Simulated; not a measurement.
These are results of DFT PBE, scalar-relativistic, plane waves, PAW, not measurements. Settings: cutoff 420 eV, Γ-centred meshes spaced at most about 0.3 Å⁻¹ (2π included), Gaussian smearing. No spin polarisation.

All energies are static (0 K, no zero-point motion).

Compare these two cells of Zn3CdSe4, each relaxed at this level.

A.

```cif
data_structure
_symmetry_space_group_name_H-M 'P-43m'
_symmetry_Int_Tables_number 215
_cell_length_a 5.8487
_cell_length_b 5.8487
_cell_length_c 5.8487
_cell_angle_alpha 90.000
_cell_angle_beta 90.000
_cell_angle_gamma 90.000
_cell_volume 200.07
loop_
_atom_site_label
_atom_site_type_symbol
_atom_site_symmetry_multiplicity
_atom_site_Wyckoff_symbol
_atom_site_fract_x
_atom_site_fract_y
_atom_site_fract_z
_atom_site_occupancy
Zn1 Zn 3 c 0.00000 0.50000 0.50000 1
Cd1 Cd 1 a 0.00000 0.00000 0.00000 1
Se1 Se 4 e 0.73887 0.73887 0.26113 1
```

B.

```cif
data_structure
_symmetry_space_group_name_H-M 'I-42m'
_symmetry_Int_Tables_number 121
_cell_length_a 5.8508
_cell_length_b 5.8508
_cell_length_c 11.6667
_cell_angle_alpha 90.000
_cell_angle_beta 90.000
_cell_angle_gamma 90.000
_cell_volume 399.38
loop_
_atom_site_label
_atom_site_type_symbol
_atom_site_symmetry_multiplicity
_atom_site_Wyckoff_symbol
_atom_site_fract_x
_atom_site_fract_y
_atom_site_fract_z
_atom_site_occupancy
Zn1 Zn 4 d 0.50000 0.00000 0.25000 1
Zn2 Zn 2 b 0.50000 0.50000 0.00000 1
Cd1 Cd 2 a 0.00000 0.00000 0.00000 1
Se1 Se 8 i 0.73672 0.26328 0.13066 1
```

Task: Which is lower in energy, and by how much?

Result: B is lower, by 5 meV/atom. A has Zn and Cd ordered on zinc blende sites, space group P-43m (No. 215), 25.0 Å³/atom and a gap of 0.92 eV on its mesh; B has Zn and Cd ordered on zinc blende sites, space group I-42m (No. 121), 25.0 Å³/atom and a gap of 0.93 eV. Counting Se atoms around Cd and Zn (those within 1.25 times the shortest such distance or 1.15 times the sum of covalent radii), A and B both have Zn 4, Cd 4. Origin: A, reached from a Materials Project cell, among other starts; B, invented.

Kohn–Sham gaps at this level usually fall short of measured ones. Cells relaxed within their symmetry can be saddle points.
